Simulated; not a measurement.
The elements of this relaxed trial crystal are hidden behind letters.

```
lattice vectors (Å)
   0.0000    4.4126    4.4126
   4.4126    0.0000    4.4126
   4.4126    4.4126    0.0000
fractional positions
X 0.7481 0.2519 0.2519
X 0.2519 0.7481 0.2519
X 0.2519 0.7481 0.7481
X 0.7481 0.2519 0.7481
X 0.2519 0.2519 0.7481
X 0.7481 0.7481 0.2519
Z 0.2500 0.2500 0.2500
Z 0.7500 0.7500 0.7500
Q 0.0000 0.0000 0.0000
```

Method: DFT PBE, scalar-relativistic, plane waves, PAW. Plane waves to 420 eV, an 8×8×8 mesh through Γ for the 9-atom cell and 0.10 eV Gaussian smearing; no spin polarisation.

| Quantity | Value |
| --- | --- |
| Space group | Fm-3m (No. 225) |
| Conventional cell | a = 8.825 Å |
| Volume per atom | 19.09 Å³ |
| Density | 3.88 g/cm³ |
| Formation energy | −0.17 eV/atom |
| Gap on the 8×8×8 mesh of the 9-atom cell | 0 eV (a metal) |

Energies are uncorrected and count from the elements' standard states at the same level.

Problem. X is a d-block element of period 4, Z is a d-block element of period 4 and Q is an s-block element of period 1. Which elements are they?

Solution. X = Sc, Z = Zn, Q = H, so the formula is Sc6Zn2H. Density times volume gives a mean mass of 3.88 × 19.09/1.6605 = 44.6 u per atom, and this set has 44.6 u. Around Sc lie 1 H at 2.22 Å, 8 Sc at 3.10–3.14 Å and 4 Zn at 3.12 Å; Zn is surrounded by 12 Sc at 3.12 Å; around H lie 6 Sc at 2.22 Å. Other sets within the hints have nearly the same mass, so mass alone doesn't settle it; this one was computed.

The cell is a metal run without spin, though a test with spin on the coarse mesh kept 2.3 μB a cell, so a magnetic state probably lies lower. Symmetry constrained the relaxation, so the result can be a saddle point.

Wall times with 9 atoms in the input, where recorded: PBE single point (2 runs), 4.5 to 12 s each; PBE cell relaxation (2 runs), 22 to 45 s each. They ran on one thread of Intel Xeon Platinum 8488C (Sapphire Rapids). Launch command: `dft run input.yaml --threads 1 --pin off --max-ram 2560MiB --backend cpu --events-out ev --progress --plain --runs-dir out`. This isn't a like-for-like benchmark. The hosts were shared, so the times are rough. The program was a development build.
